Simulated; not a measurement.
## Zr2Mo: before and after

Computed with an electronic-structure code, DFT PBE, scalar-relativistic, plane waves, PAW. Settings: cutoff 420 eV, Γ-centred meshes no coarser than 0.19 Å⁻¹ for metals and 0.3 Å⁻¹ for insulators (2π included), Gaussian smearing.

The start was the AlB2 type (P6/mmm, No. 191), relaxed within its symmetry. A cell of 6 atoms (2 times the primitive one) was then disturbed at random, relaxed without symmetry and relaxed once more on a fine mesh. For metals, differences of a few meV/atom aren't resolved.

Before:

```
Zr Mo
1.0
     4.91006    0.00000    0.00000
    -2.45503    4.25223    0.00000
     0.00000    0.00000    2.82952
Zr Mo
2 1
Direct
  0.33333 0.66667 0.50000
  0.66667 0.33333 0.50000
  0.00000 0.00000 0.00000
```

After:

Space group P-3m1 (No. 164). a = 4.706 Å, b = 4.706 Å, c = 3.129 Å, α = 90.00°, β = 90.00°, γ = 120.00°
```tsv
atom	site	symmetry	x	y	z
Zr	2d	3m.	0.3333	0.6667	0.2841
Mo	1a	-3m.	0.0000	0.0000	0.0000
```

Question: Is this a distortion of the same structure or a reconstruction, and what lowers the energy?

Answer: A distortion: the Zr–Mo network is kept, and P6/mmm (No. 191) becomes P-3m1 (No. 164). Each Zr has on average 8 Zr contacts in place of 5, longer on average (2.83 → 3.14 Å).

Question: What does it gain?

Answer: 230 meV/atom, with the volume going from 19.69 to 20.00 Å³/atom. Against the elements the energy goes from 0.26 to 0.03 eV/atom, so the compound stays hypothetical.

Cost: 4 runs of about 4.8 core-minutes in all, on Intel Xeon 6975P-C (Granite Rapids) (shared hosts).